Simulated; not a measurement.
# Cr started on a Sr site in rocksalt SrO, 64 atoms, charge 0

Theory: DFT, PBEsol, PAW, plane waves.

Command:

```sh
dft run in.yaml --threads 8 --pin off --max-ram 118750MiB --runs-dir r --events-out ev --progress --plain --backend cuda --devices 0, --max-vram 170GiB
```

The input less its lattice and atoms (starting moments on atoms near the defect: 4 μB in all):

```yaml
crystal:
  symmetry: { detect: false }
kpoints:
  mp_grid: { grid: [1, 1, 1], shift: [0.25, 0.25, 0.25] }
hamiltonian:
  xc: pbesol
magnetization:
  spin_polarized: true
scf:
  occupations: { method: fermi_dirac, width: 0.01 }
relax:
  f_tol: 0.03
  max_steps: 80
  escape_saddle: false
  adjacent_minimum: "off"
output:
  forces: true
  eigenvalues: true
  populations: true
```

Start:

```xyz
64
Lattice="10.2455 0.0000 0.0000 0.0000 10.2455 0.0000 0.0000 0.0000 10.2455" Properties=species:S:1:pos:R:3 pbc="T T T"
O     2.5647   10.1872    0.0152
O     2.5666    0.0016    5.0605
O     2.5691    5.1164    0.0084
O     2.5429    5.1358    5.1147
O     7.6610   10.2282    0.0176
O     7.7013   10.2288    5.1011
O     7.6460    5.1161   10.2111
O     7.7045    5.0906    5.1236
O    10.2314    2.5610    0.0010
O     0.0252    2.5694    5.0948
O    10.2218    7.6580   10.2239
O    10.2374    7.6849    5.1457
O     5.1186    2.5516   10.2308
O     5.1214    2.5462    5.1097
O     5.1205    7.7076   10.2118
O     5.1261    7.6811    5.1153
O     0.0227    0.0006    2.5658
O    10.2351   10.2184    7.6990
O     0.0036    5.0831    2.5476
O     0.0077    5.1434    7.6830
O     5.1330   10.2358    2.5557
O     5.1148   10.2338    7.6793
O     5.1251    5.1329    2.5561
O     5.1147    5.1461    7.6948
O     2.5965    2.5414    2.5142
O     2.5224    2.5335    7.6713
O     2.5566    7.6844    2.5289
O     2.5658    7.6986    7.6733
O     7.6894    2.5828    2.5890
O     7.7099    2.6003    7.6725
O     7.6716    7.6850    2.5897
O     7.6777    7.7203    7.7142
Sr    0.0180    0.0081    0.0074
Sr   10.2390    0.0274    5.1317
Sr   10.2429    5.1181   10.2377
Sr   10.2245    5.1433    5.1308
Sr    5.1326    0.0043    0.0198
Sr    5.1429    0.0124    5.1279
Sr    5.1287    5.0995    0.0067
Sr    2.5700    2.5818    0.0075
Sr    2.5796    2.5607    5.1213
Sr    2.5782    7.7157   10.2235
Sr    2.5587    7.7165    5.1115
Sr    7.6722    2.5641    0.0206
Sr    7.6826    2.5705    5.1162
Sr    7.6894    7.6750   10.2257
Sr    7.7114    7.7079    5.1160
Sr    2.5350   10.2332    2.5615
Sr    2.5789   10.2384    7.6574
Sr    2.5978    5.0901    2.5665
Sr    2.5962    5.0987    7.6727
Sr    7.6720    0.0032    2.5594
Sr    7.7073    0.0191    7.7161
Sr    7.6912    5.1276    2.5366
Sr    7.6796    5.1473    7.6856
Sr    0.0069    2.5526    2.5882
Sr    0.0278    2.5591    7.6501
Sr    0.0135    7.7252    2.5636
Sr   10.2332    7.6697    7.6686
Sr    5.1059    2.5645    2.5689
Sr    5.1326    2.5455    7.6874
Sr    5.0865    7.6918    2.5356
Sr    5.0945    7.6973    7.6605
Cr    5.1153    5.1407    5.1319
```

Steps:

| step | energy less the first (eV) | largest force component (eV/Å) |
| --- | --- | --- |
| start | 0.000 | 0.663 |
| 1 | -0.466 | 0.378 |
| 2 | -0.597 | 0.417 |
| 3 | -0.732 | 0.414 |
| 4 | -0.740 | 0.906 |
| 5 | -0.847 | 0.169 |
| 6 | -0.856 | 0.066 |
| 7 | -0.858 | 0.020 |

A structure on the way, about -0.60 eV from the start:

```xyz
64
Lattice="10.2455 0.0000 0.0000 0.0000 10.2455 0.0000 0.0000 0.0000 10.2455" Properties=species:S:1:pos:R:3 pbc="T T T"
O     2.5624   10.2279   10.2421
O     2.5851   10.2390    5.1071
O     2.5838    5.1142   10.2402
O     2.6451    5.1279    5.1185
O     7.6744    0.0005    0.0001
O     7.6696   10.2363    5.1162
O     7.6539    5.1214   10.2344
O     7.6438    5.1242    5.1210
O    10.2437    2.5618   10.2416
O     0.0107    2.5758    5.1131
O    10.2371    7.6743   10.2418
O    10.2444    7.6637    5.1234
O     5.1224    2.5812   10.2331
O     5.1224    2.6528    5.1197
O     5.1196    7.6657   10.2373
O     5.1199    7.4959    5.1202
O     0.0087   10.2418    2.5617
O    10.2417   10.2451    7.6789
O     0.0004    5.1159    2.5717
O     0.0033    5.1285    7.6620
O     5.1308   10.2402    2.5769
O     5.1190   10.2450    7.6524
O     5.1213    5.1295    2.6799
O     5.1179    5.1310    7.5286
O     2.5766    2.5648    2.5479
O     2.5547    2.5605    7.6713
O     2.5641    7.6826    2.5556
O     2.5681    7.6882    7.6739
O     7.6853    2.5695    2.5657
O     7.6840    2.5710    7.6754
O     7.6836    7.6829    2.5693
O     7.6831    7.6914    7.6871
Sr    0.0047    0.0044   10.2420
Sr   10.2419    0.0062    5.1220
Sr    0.0047    5.1238   10.2420
Sr   10.2440    5.1264    5.1190
Sr    5.1248    0.0007    0.0024
Sr    5.1300   10.2452    5.1189
Sr    5.1243    5.1215   10.2423
Sr    2.5660    2.5680    0.0006
Sr    2.5953    2.5976    5.1202
Sr    2.5670    7.6884   10.2377
Sr    2.5813    7.6519    5.1183
Sr    7.6846    2.5683    0.0013
Sr    7.6544    2.6074    5.1185
Sr    7.6843    7.6816   10.2384
Sr    7.6690    7.6490    5.1173
Sr    2.5608    0.0005    2.5629
Sr    2.5678    0.0010    7.6751
Sr    2.5921    5.1230    2.5938
Sr    2.5917    5.1236    7.6406
Sr    7.6810    0.0000    2.5600
Sr    7.6886    0.0033    7.6845
Sr    7.6608    5.1285    2.5958
Sr    7.6604    5.1275    7.6426
Sr    0.0004    2.5670    2.5663
Sr    0.0059    2.5689    7.6751
Sr    0.0029    7.6873    2.5566
Sr    0.0004    7.6808    7.6780
Sr    5.1223    2.5990    2.5987
Sr    5.1283    2.5919    7.6454
Sr    5.1190    7.6492    2.5842
Sr    5.1220    7.6557    7.6493
Cr    5.0972    5.2163    5.1441
```

End:

```xyz
64
Lattice="10.2455 0.0000 0.0000 0.0000 10.2455 0.0000 0.0000 0.0000 10.2455" Properties=species:S:1:pos:R:3 pbc="T T T"
O     2.5801    0.0010   10.2421
O     2.6156   10.2372    5.1199
O     2.6203    5.1251   10.2360
O     2.4385    5.1171    5.1152
O     7.6680    0.0018   10.2414
O     7.6343   10.2384    5.1194
O     7.6300    5.1260   10.2367
O     7.8278    5.1178    5.1153
O     0.0013    2.5646   10.2421
O     0.0024    2.5402    5.1203
O     0.0008    7.6859   10.2407
O     0.0030    7.7002    5.1196
O     5.1243    2.6133   10.2405
O     5.1226    2.7624    5.1217
O     5.1240    7.6333   10.2392
O     5.1235    7.2811    5.1204
O     0.0014    0.0019    2.5581
O     0.0011    0.0016    7.6801
O     0.0027    5.1257    2.5368
O     0.0030    5.1259    7.6958
O     5.1241   10.2432    2.6042
O     5.1239   10.2430    7.6318
O     5.1225    5.1271    2.8134
O     5.1231    5.1288    7.2743
O     2.5721    2.5670    2.5610
O     2.5736    2.5687    7.6795
O     2.5737    7.6849    2.5622
O     2.5759    7.6824    7.6764
O     7.6742    2.5673    2.5611
O     7.6739    2.5691    7.6790
O     7.6742    7.6843    2.5626
O     7.6736    7.6814    7.6754
Sr    0.0005    0.0037   10.2427
Sr    0.0013    0.0021    5.1187
Sr    0.0007    5.1241   10.2422
Sr    0.0046    5.1242    5.1189
Sr    5.1239    0.0040   10.2432
Sr    5.1251    0.0850    5.1184
Sr    5.1245    5.1253    0.0652
Sr    2.5649    2.5713   10.2429
Sr    2.5740    2.6300    5.1201
Sr    2.5642    7.6785   10.2417
Sr    2.5780    7.6218    5.1201
Sr    7.6831    2.5727   10.2426
Sr    7.6749    2.6337    5.1206
Sr    7.6826    7.6799   10.2418
Sr    7.6696    7.6184    5.1197
Sr    2.5659    0.0032    2.5665
Sr    2.5644    0.0022    7.6737
Sr    2.5747    5.1274    2.6272
Sr    2.5763    5.1279    7.6134
Sr    7.6828    0.0027    2.5668
Sr    7.6828    0.0019    7.6726
Sr    7.6732    5.1273    2.6315
Sr    7.6707    5.1267    7.6096
Sr    0.0016    2.5694    2.5639
Sr    0.0008    2.5690    7.6755
Sr    0.0013    7.6804    2.5625
Sr    0.0018    7.6818    7.6755
Sr    5.1231    2.6171    2.6136
Sr    5.1236    2.6213    7.6301
Sr    5.1239    7.6388    2.6171
Sr    5.1245    7.6385    7.6269
Cr    5.1126    5.1745    5.1510
```

The calculation finished and met its thresholds.

Time: 12 s of wall time on one NVIDIA GB200 with 8 processor threads, on a host shared with other runs; peak host memory 2 GiB.

Problem. How much energy did the relaxation gain, and which atom moved most?

Solution. 0.86 eV in 7 steps, from a start with small random displacements; atom 24 (O) moved 0.42 Å, the median atom 0.05 Å (drift of the whole cell removed).

The moment started at 4 μB and ended at 4.0 μB; no other spin state is shown. The one k point has no symmetry partners, which can distort the end along one axis.
